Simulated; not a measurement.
Here is an unrelaxed guess for AlInSbN2.

```
CELL_PARAMETERS angstrom
4.32761 0.00000 0.00000
0.00000 4.37285 0.00000
0.00000 0.00000 4.34919
ATOMIC_POSITIONS crystal
Al 0.50000 0.00000 0.48114
In 0.50000 0.50000 0.51132
Sb 0.00000 0.00000 0.00446
N 0.00000 0.50000 0.50484
N 0.50000 0.50000 0.99824
```

Theory: DFT PBE, scalar-relativistic, plane waves, PAW. Cutoff 420 eV; k points 4×4×4 on the computed 5-atom cell (Γ-centred); Gaussian smearing, width 0.10 eV; no spin polarisation.

Formation energies are uncorrected and refer to the elements' standard structures at the same level (N₂ as a molecule).

Task: How far from equilibrium is it?

Result: The pressure is 15.0 GPa (the mean over three directions, positive in compression), the largest force is 0.93 eV/Å, and the energy is +2.00 eV/atom against the elements. The shortest distance is 2.12 Å.

Task: How much does it gain on relaxing, and where does it end?

Result: Relaxing gains about 1.8 eV/atom (the start's value is from the coarse mesh, so the gain is rough) in 46 ionic steps and ends at +0.16 eV/atom on the finer mesh. The symmetry stays Pmm2 (No. 25). The volume per atom grows by 20.3 %, from 16.5 to 19.8 Å³. The shortest distance goes from 2.12 Å (In–N) to 1.82 Å (Al–N). Conventional cell: a = 3.257 Å, b = 4.446 Å, c = 6.837 Å. Around Al lie 2 N at 1.82 Å and 2 Sb at 2.77 Å; In has 1 N at 2.13 Å and 2 N at 2.39 Å; around Sb lie 2 N at 2.13 Å and 2 Al at 2.77 Å; N on its first site is surrounded by 2 Sb at 2.13 Å and 2 In at 2.39 Å; 1 more site not described.

The last run used a 12×8×6 mesh (in the run's order of axes) for its 5-atom cell and Gaussian smearing of 0.10 eV. These runs have no spin–orbit coupling, which can matter for Sb. An odd number of electrons in the primitive cell allows no gap without spin; a larger cell or a magnetic state could open one. The relaxation can't lower the symmetry of the start. A structure relaxed within its symmetry needn't be a true minimum. Another cell of AlInSbN2 relaxed alike, in P3m1, lies 0.32 eV/atom lower, so this cell isn't the stable form at this level.

Wall times with 5 atoms in the input, where recorded: PBE single point, 4.6 s; PBE cell relaxation (4 runs), 32 s to 3.4 min each. They ran on one thread of Arm Neoverse V2. Launch command: `dft run input.yaml --threads 1 --pin off --max-ram 2560MiB --backend cpu --events-out ev --progress --plain --runs-dir out`. Each time covers all that its run computed. The hosts were shared, and the program was a development build.
